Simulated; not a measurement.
# C: energies, forces and stress near the listed structure

Method: DFT PBEsol, scalar-relativistic, plane waves, PAW.

## (1) The starting structure

The structure is trigonal, space group P-3m1 (No. 164). The conventional cell has a = 2.456 Å, b = 2.456 Å, c = 24.134 Å, α = 90.00°, β = 90.00°, γ = 120.00°. Around C (site symmetry 3m) lie 3 C at 1.42 Å.

Coordinates:

```
C
1.0
     2.45623    0.00000    0.00000
    -1.22811    2.12716    0.00000
     0.00000    0.00000   24.13396
C
4
Cartesian
  0.0000 0.0000 13.7677
  0.0000 0.0000 10.3663
  0.0000 1.4181 10.3661
  1.2281 0.7091 13.7678
```

The structure comes from the Materials Project (structure only).

## (2) Substitution of an element: C → Sn, probe on a coarse mesh

What differs from the listed cell: Sn takes all sites of C, and lengths are scaled by 1.497 as a first guess of the size; strain xx, yy, zz, yz, xz, xy = +0.3, +0.3, +0.3, +0.0, +0.0, +0.0 %.

input.yaml

```yaml
crystal:
  lattice:
    - [3.6883226745, 0.0, 0.0]
    - [-1.8441613373, 3.1941811335, 0.0]
    - [0.0, 0.0, 36.2400601323]
  atoms:
    - { symbol: Sn, position: [0.0, 0.0, 0.57046877] }
    - { symbol: Sn, position: [0.0, 0.0, 0.42953123] }
    - { symbol: Sn, position: [0.33333333, 0.66666667, 0.42952456] }
    - { symbol: Sn, position: [0.66666667, 0.33333333, 0.57047544] }
basis:
  ecutwfc: 420
kpoints:
  mp_grid: { grid: [6, 6, 1] }
hamiltonian:
  xc: pbesol
scf:
  occupations: { method: gaussian, width: 0.1 }
output:
  forces: true
  stress: true
  eigenvalues: true
```

**Question.** How long does this run take on 1 thread of an Arm CPU, shared host, and how much memory does it need?

About 18 s, with a peak of 0.53 GiB.
